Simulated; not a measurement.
## PbO-type GdP

Computed with an electronic-structure code (plane waves, PAW, 420 eV cutoff): PBE, scalar-relativistic, collinear spin, Γ-centred 8×8×10 mesh, 0.05 eV Gaussian smearing. The datasets are the program's generated set soft_2.

```xyz
4
Lattice="5.0333 0.0000 0.0000 0.0000 5.0333 0.0000 0.0000 0.0000 3.4912" Properties=species:S:1:pos:R:3 pbc="T T T"
Gd    2.5166    0.0000    1.2686
Gd    0.0000    2.5166    2.2227
P     0.0000    0.0000    0.0000
P     2.5166    2.5166    0.0000
```

This is a trial structure: such lanthanide and actinide compounds mostly take the rock-salt structure.

Magnetic state: ferromagnetic, site spin moments Gd 6.91; P -0.06 μB.

The cell above was scaled in volume, and shape and atoms were relaxed at each volume within its symmetry. Energies are counted from the cell above.

| V (Å³/atom) | ΔE (meV/atom) | P (GPa) | largest moment (μB) |
| --- | --- | --- | --- |
| 21.23 | 6.5 | 2.5 | 6.92 |
| 21.67 | 1.6 | 1.2 | 6.91 |
| 22.11 | 0.0 | 0.0 | 6.91 |
| 22.55 | 1.4 | -1.0 | 6.90 |
| 23.00 | 5.5 | -1.9 | 6.90 |

(1) What do the points give for the equilibrium volume, the bulk modulus and its pressure derivative (third-order Birch–Murnaghan)?

Answer:

(1) V0 = 22.12 Å³/atom, B0 = 54 GPa, B0′ isn't fixed: the energies give 4.4, and a fit of the pressures differs by over 0.35.

B0·V0 = 54.4 GPa × 22.12 Å³ = 7.51 eV/atom sets the scale: near the minimum ΔE ≈ ½ B0 V0 x², with x = V/V0 − 1, and a pressure of 0.5 GPa squeezes the volume by about 1 %. At the ends of the curve: x = −4.0 % predicts 6.1 meV/atom and the run gives 6.5; x = +4.0 % predicts 5.9 meV/atom and the run gives 5.5. Compression costs more and expansion less than the parabola says, since the crystal stiffens as it shrinks; B0′ measures that.

Exchange splits the half-filled 4f shell away from the Fermi level; the metal comes from a small overlap of other bands, which can be the functional's gap error. Scalar-relativistic only: spin–orbit splittings of the heavy atoms' levels are missing. The run wasn't fully tested for a lower electronic state. Site moments are of spin, integrated over atomic spheres. The moments were started parallel, and the real magnetic order may be another.

Run times: 5 of the runs behind this (inputs of 4 atoms) needed 81 s to 1.7 min of wall time each (median 88 s), on 2 threads of Arm Neoverse V2. Launch command: `dft run input.yaml --threads 2 --pin off --max-ram 2662MiB --backend cpu --events-out ev --progress --plain --runs-dir out`. The hosts were shared, so the times are rough. The program was a development build.
